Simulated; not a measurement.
Theory: DFT PBE, scalar-relativistic, plane waves, PAW. Several structures of Al₃O₂ were relaxed, and the powder pattern of one of them was computed from 10° to 70° in 2θ (λ = 1.5406 Å; lines under 1 % are left out).

Cu Kα1 powder pattern (kinematic, no thermal factors).
2θ (°) (relative intensity): 21.46 (8), 28.05 (100), 33.79 (65), 40.38 (8), 42.71 (2), 43.73 (3), 44.47 (60), 53.64 (6), 55.53 (4), 56.38 (3), 57.99 (10), 60.44 (26), 66.60 (4), 67.92 (34), 68.83 (16)

Question: Which structure gives it?
A. Space group P-3m1 (No. 164), trigonal, a = 2.933 Å, c = 9.393 Å. Al on a site of symmetry 3m is surrounded by 3 O at 1.83 Å and 9 Al at 2.88–2.93 Å; Al on a site of symmetry -3m is surrounded by 12 Al at 2.88–2.93 Å; O has 3 Al at 1.83 Å.
B. Space group R32 (No. 155), trigonal, a = 5.302 Å, c = 9.534 Å. Al has 2 O at 1.84 Å; O is surrounded by 3 Al at 1.84 Å.
C. Space group R-3m (No. 166), trigonal, a = 5.922 Å, c = 7.187 Å. Al is surrounded by 2 O at 1.87 Å; O is surrounded by 3 Al at 1.87 Å.

Answer: B. Its strongest line, at 2θ = 28.05°, has d = λ/(2 sin θ) = 3.178 Å and is the (0 0 3) reflection of the conventional R32 cell with a = 5.302 Å, c = 9.534 Å. The others have their strongest lines at 40.3° (A); 37.2° (C).

The cells needn't be stable.
